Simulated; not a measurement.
## RuBr4: which spin order is lowest?

All numbers below come from DFT PBE, scalar-relativistic, plane waves, PAW. Cutoff 420 eV, Γ-centred meshes of about 0.25 Å⁻¹ or finer for metals and 0.3 Å⁻¹ for insulators (2π included), Gaussian smearing. Collinear spin where magnetic atoms keep a moment.

The cell below was relaxed from parallel moments. Cell and atoms were then relaxed again from each of the other starts listed; signs follow the order of the atoms, and wave vectors are in units of this cell's reciprocal vectors.

```
Ru Br
1.0
     4.42380   -5.12729    0.00000
     4.42380    5.12729    0.00000
     0.00000    0.00000    3.78402
Ru Br
1 4
Direct
  0.00000 0.00000 0.00000
  0.27432 0.27432 0.00000
  0.72568 0.72568 0.00000
  0.16498 0.83502 0.50000
  0.83502 0.16498 0.50000
```

A. no spin polarisation
B. cell doubled with wave vector (0, ½, 0), moments reversed in the second half
C. cell doubled with wave vector (0, 0, ½), moments reversed in the second half
D. parallel moments

Question: Rank the orders by energy.

Answer: C (opposed moments up to 1.1 μB) is lowest, 3 meV/atom under the next.

| start | ends with | ΔE (meV/atom) | largest site moment (μB) | net moment (μB/atom) | V (Å³/atom) | gap on mesh (eV) | group |
| --- | --- | --- | --- | --- | --- | --- | --- |
| C | opposed | 0 | 1.12 | 0.00 | 34.16 | 0.42 | Cmmm |
| B | opposed | 3 | 1.13 | 0.00 | 34.33 | 0.23 | Cmmm |
| D | ferromagnetic | 3 | 1.13 | 0.40 | 34.33 | 0.18 | Cmmm |
| A | no moments | 49 | 0.00 | 0.00 | 29.58 | 0.00 | Cmmm |

Only these collinear orders were computed.

The k mesh leaves some 4 meV/atom of noise in the energy of each metallic cell. Weakly bound directions are ill-defined at this level, which has no dispersion term. Kohn–Sham gaps at this level usually fall short of measured ones.

Timing: 4 of the runs behind this (PBE cell relaxation; inputs of 5 to 10 atoms) needed 3.5 to 8 min of wall time each, on one thread of Intel Xeon at 2.7 GHz. Launch command: `dft run input.yaml --threads 1 --pin off --max-ram 2560MiB --backend cpu --events-out ev --progress --plain --runs-dir out`. The hosts were shared, so the times are rough. The program was a development build.
